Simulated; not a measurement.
Computed with DFT PBE, scalar-relativistic, plane waves, PAW. Cutoff 420 eV, Γ-centred meshes of about 0.25 Å⁻¹ or finer for metals and 0.3 Å⁻¹ for insulators (2π included), Gaussian smearing. No spin polarisation.

Relaxed structures of Li₄BrF₃, with energies over the first row. Coordination counts Br or F atoms around Li (for each partner element, those within 1.25 times its shortest distance or 1.15 times the sum of covalent radii, where it is the nearest in units of that sum or under 1.3; a plus sign parts groups by distance over the sum of covalent radii; a slash parts the counts of unlike sites).

```csv
#,form,sites,V (Å³/atom),coordination,ΔE (meV/atom)
1,Pmn2_1,"Li 4b, 2a, 2a; Br 2a; F 4b, 2a",13.3,Li 4/5,0
2,Pmm2,"Li 2g, 1c, 1d; Br 1b; F 2h, 1a",12.9,Li 4/6,23
3,P4/mmm,"Li 4j; Br 1d; F 2f, 1a",15.0,Li 5,37
4,I-42m,"Li 8i; Br 2b; F 2a, 4d",13.1,Li 4,38
5,C2/m,"Li 4i, 4i; Br 2a; F 4i, 2d",12.4,Li 5/6,68
```

A further structure, relaxed alike:

Space group Amm2 (No. 38). a = 3.661 Å, b = 6.969 Å, c = 10.510 Å, α = 90.00°, β = 90.00°, γ = 90.00°
```csv
atom,site,symmetry,x,y,z
Li,2b,mm2,0.5000,0.5000,0.7925
Li,2b,mm2,0.5000,0.5000,0.2762
Li,4d,m..,0.0000,0.7124,0.1590
Br,2a,mm2,0.0000,0.5000,0.9524
F,2a,mm2,0.0000,0.5000,0.2701
F,4e,m..,0.5000,0.2222,0.1954
```

Question: Where does it fall in the ranking, and at what energy?

Answer: It falls between rows 4 and 5, 52 meV/atom above row 1, with space group Amm2 (No. 38) and 16.8 Å³/atom. Counting Br or F atoms around Li, this cell has Li 2+2/4 and row 1 has Li 4/5. Li on a site of symmetry mm2 is surrounded by 2 F at 1.85 Å and 2 Br at 2.48 Å; Li on a second site of symmetry mm2 has 2 F at 1.83 Å and 2 F at 2.11 Å; around Br lie 4 Li at 2.48–2.63 Å; around F on a site of symmetry mm2 lie 4 Li at 1.83–1.89 Å; 2 more sites not described.

With atoms moved at random, row 1, row 2 and row 3 came back. Row 4, row 5 and the further cell had no clear such test and can be saddle points.

Wall time of the runs, where recorded: PBE cell relaxation (6 runs, 8 to 16 atoms), 19 to 70 s each on one thread; PBE phonon run, 3.2 min on 3 threads. They ran on Intel Xeon 6975P-C (Granite Rapids). Launch command of the longest: `dft run input.yaml --threads 3 --pin off --max-ram 7680MiB --backend cpu --events-out ev --progress --plain --runs-dir out`. This isn't a like-for-like benchmark. The hosts were shared, so the times are rough. The program was a development build.
